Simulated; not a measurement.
Theory: DFT PBE, scalar-relativistic, plane waves, PAW. Settings: cutoff 420 eV, Γ-centred meshes spaced at most about 0.3 Å⁻¹, and about 0.25 Å⁻¹ or finer for metals (2π included), Gaussian smearing. No spin polarisation.

Each guess is relaxed in cell and atoms at zero pressure, on a coarse mesh first where it starts far from rest and then on a converged one. The steps can't lower the symmetry of the start, but it can rise. Energies are static (0 K, no zero-point motion).

Two unrelaxed guesses for GaTe₃S:

A.

```xyz
5
Lattice="5.5486 0.0000 0.0000 0.0000 5.5486 0.0000 0.0000 0.0000 5.5486" Properties=species:S:1:pos:R:3 pbc="T T T"
Ga    0.0000    0.0000    0.0000
Te    2.7743    0.0000    0.0000
Te    0.0000    2.7743    0.0000
Te    0.0000    0.0000    2.7743
S     2.7743    2.7743    2.7743
```

B.

```xyz
5
Lattice="3.5710 0.0000 0.0000 0.0000 4.3020 0.0000 0.0000 0.0000 6.6018" Properties=species:S:1:pos:R:3 pbc="T T T"
Ga    1.7855    2.1510    3.3009
Te    0.0000    2.1510    0.0000
Te    1.7855    0.0000    4.6299
Te    1.7855    0.0000    1.9718
S     0.0000    2.1510    3.3009
```

Question: Where do they end, and which end is lower?

Answer: B ends lower, by 0.51 eV/atom. A: Pm-3m at 34.2 Å³/atom → Pm-3m at 30.2 Å³/atom; B: Pmmm at 20.3 Å³/atom → Pmmm at 26.5 Å³/atom. Counting Ga or Te atoms around S (for each partner element, those within 1.25 times its shortest distance or 1.15 times the sum of covalent radii, where it is the nearest in units of that sum or under 1.3; the shortest distance is added where it exceeds 1.18 times the sum of covalent radii), the end of A has S 12 from 3.8 Å and the end of B has S 2. End of A. Conventional cell: a = 5.324 Å. Ga is surrounded by 6 Te at 2.66 Å; Te is surrounded by 2 Ga at 2.66 Å, 4 S at 3.76 Å and 8 Te at 3.76 Å; around S lie 12 Te at 3.76 Å (long against the sum of covalent radii). End of B. Conventional cell: a = 3.748 Å, b = 4.587 Å, c = 7.714 Å. Ga is surrounded by 2 S at 2.29 Å and 4 Te at 2.93 Å; around Te on a site of symmetry mmm lie 8 Te at 3.37 Å, 2 Te at 3.75 Å and 2 S at 3.86 Å; S is surrounded by 2 Ga at 2.29 Å, 10 Te at 3.72–3.86 Å and 2 S at 3.75 Å; 1 more site not described.

Ends held by symmetry can be saddle points. Neither end is the lowest form computed: that has space group P4mm (No. 99) and lies 79 meV/atom below the better end. Even the lowest of the cells shown lies +0.22 eV/atom against the elements. These runs have no spin–orbit coupling, which can matter for Te. In Pmmm, Pm-3m an odd number of electrons in the primitive cell allows no gap without spin; a larger cell or a magnetic state could open one. S stands nearly free of neighbours here, and without spin polarisation the energy of such atoms comes out too high. Some structure types and database cells were kept out of the candidates from the start, so a known form may be missing.
